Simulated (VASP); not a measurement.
Write the native input for VASP 6.6.1 that does the following.

* Task: relaxation of the atoms
* Functional: PBE
* Potentials or basis: VASP PAW PBE potentials, release 64 (O, C, H)
* Cutoff: 450 eV
* k mesh: 1 × 1 × 1
* Occupations: gaussian, width 0.01 eV
* Spin: collinear spin, ferromagnetic start
* Starting moments: [0.1, 0.1, 0.1, 0.1, 0.1, 0.1, 0.1, 0.1, 0.1, 0.1] μB
* Fixed moment: 1 μB
* Further INCAR settings: LREAL = Auto; ALGO = Normal; EDIFF = 1e-06; ISYM = 0; IBRION = 2; EDIFFG = -0.01; NSW = 80

The structure of O4C3H3 lies in POSCAR:

```
H3C3O4
1.0
   14.0000000000      0.0000000000      0.0000000000
    0.0000000000     12.0000000000      0.0000000000
    0.0000000000      0.0000000000      9.5000000000
O C H
4 3 3
Direct
    0.3833036359      0.4156601682      0.5000019326
    0.3377856537      0.5936976897      0.4999989974
    0.5818051733      0.3752541819      0.4999969514
    0.6647714823      0.5339712026      0.5000027495
    0.4017935268      0.5248139548      0.4999996313
    0.5023172608      0.5532459755      0.4999988120
    0.5823064095      0.4763437409      0.4999988085
    0.3135473361      0.4098502694      0.5000014061
    0.5183517405      0.6413566193      0.4999998273
    0.7140177812      0.4758061978      0.5000008840
```

The input as run:

INCAR

```
SYSTEM = H3C3O4
PREC     = Accurate       ! precision mode
ENCUT    = 450            ! plane-wave cutoff, eV
EDIFF    = 1E-6           ! SCF threshold, eV
ISMEAR   = 0              ! smearing method
SIGMA    = 0.01           ! smearing width, eV
LREAL    = Auto         
LASPH    = .TRUE.         ! aspherical terms in the spheres
NELM     = 100            ! most SCF steps
ALGO     = Normal         ! electronic algorithm
ISIF     = 2              ! what is computed and relaxed
LWAVE    = .FALSE.        ! write WAVECAR
LCHARG   = .FALSE.        ! write CHGCAR
ISPIN    = 2              ! spin polarisation
MAGMOM   = 0.1 0.1 0.1 0.1 0.1 0.1 0.1 0.1 0.1 0.1 ! initial moments
LORBIT   = 11             ! projections on sites
NUPDOWN  = 1              ! fixed moment
GGA      = PE             ! functional
IBRION   = 2              ! ionic algorithm
NSW      = 80             ! ionic steps
EDIFFG   = -0.01          ! ionic threshold
ISYM     = 0            
NCORE    = 2
```

KPOINTS

```
Automatic mesh
0
G
  1 1 1
  0 0 0
```

Potentials or basis: VASP PAW PBE potentials, release 64 (O, C, H).

Command:

```bash
$ cat potpaw_PBE.64/O/POTCAR potpaw_PBE.64/C/POTCAR potpaw_PBE.64/H/POTCAR > POTCAR
$ mpirun -np 4 vasp_gam > vasp.out
```

Results of the run:

* Energy gained by relaxing: 7.5 meV/atom
* Ionic steps: 36
* Largest force after relaxing: 0.009 eV/Å
* Net moment: 1.00 μB per cell
* Site moments: O +0.01, +0.13, +0.12, +0.02; C -0.03, +0.38; H -0.00, -0.01 μB
* Valence electrons inside the program's atomic spheres: O 5.18, 5.12, 5.13, 5.17; C 2.58, 2.56, 2.57; H 0.72, 0.69

Caveat: the standard files for N, O and F lose accuracy on very short bonds; the total moment is fixed, so each spin has its own Fermi level.

Wall time 39 min on 4 MPI ranks on Intel(R) Xeon(R) Platinum 8375C CPU @ 2.90GHz (Ice Lake), on a shared host, peak memory 0.51 GiB a rank.
